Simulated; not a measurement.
Computed with an electronic-structure code, DFT PBE, scalar-relativistic, plane waves, PAW. Settings: cutoff 420 eV, Γ-centred meshes spaced at most about 0.3 Å⁻¹, and about 0.25 Å⁻¹ or finer for metals (2π included), Gaussian smearing. No spin polarisation.

Each guess is relaxed in cell and atoms at zero pressure, on a coarse mesh first where it starts far from rest and then on a converged one. The steps can't lower the symmetry of the start, but it can rise. Energies are static (0 K, no zero-point motion).

Two unrelaxed guesses for In2GeO3:

A.

```xyz
6
Lattice="4.4110 0.0000 0.0000 0.0000 4.4110 0.0000 0.0000 0.0000 4.9034" Properties=species:S:1:pos:R:3 pbc="T T T"
In    0.0000    2.2055    2.4517
In    2.2055    0.0000    2.4517
Ge    2.2055    2.2055    2.4517
O     0.0000    0.0000    3.4887
O     0.0000    0.0000    1.4147
O     2.2055    2.2055    0.0000
```

B.

```xyz
6
Lattice="5.4976 0.0000 0.0000 -2.7488 4.7611 0.0000 0.0000 0.0000 3.3032" Properties=species:S:1:pos:R:3 pbc="T T T"
In    0.0000    3.1741    0.0000
In    2.7488    1.5870    0.0000
Ge    0.0000    0.0000    0.0000
O     2.7488    0.0000    1.6516
O     1.3744    2.3805    1.6516
O    -1.3744    2.3805    1.6516
```

Question: Do they relax into the same structure? If not, which is lower?

Answer: No. B ends lower, by 0.55 eV/atom. A: P4/mmm at 15.9 Å³/atom → P4/mmm at 18.9 Å³/atom; B: P6/mmm at 14.4 Å³/atom → P6/mmm at 15.0 Å³/atom. The shortest distance is 1.42 Å (O–O) in the end of A and 2.26 Å (In–O) in the end of B. The end of A holds O–O pairs (shortest 1.42 Å, as in peroxide); in the end of B the shortest O–O distance is 2.93 Å. End of A. Conventional cell: a = 5.396 Å, c = 3.897 Å. In is surrounded by 2 Ge at 2.70 Å and 4 O at 2.79 Å; Ge is surrounded by 2 O at 1.95 Å and 4 In at 2.70 Å; around O on a site of symmetry 4mm lie 1 O at 1.42 Å, 1 O at 2.48 Å and 4 In at 2.79 Å; 1 more site not described. End of B. Conventional cell: a = 5.951 Å, c = 2.935 Å. Around In lie 6 O at 2.26 Å; around Ge lie 2 Ge at 2.93 Å and 12 O at 3.32 Å; around O lie 4 In at 2.26 Å, 6 O at 2.93–2.98 Å and 4 Ge at 3.32 Å.

Ends held by symmetry can be saddle points. Neither end is the lowest form computed: that has space group P-3m1 (No. 164) and lies 236 meV/atom below the better end. Some types were kept out of the candidates beforehand, so the set may lack a known form.
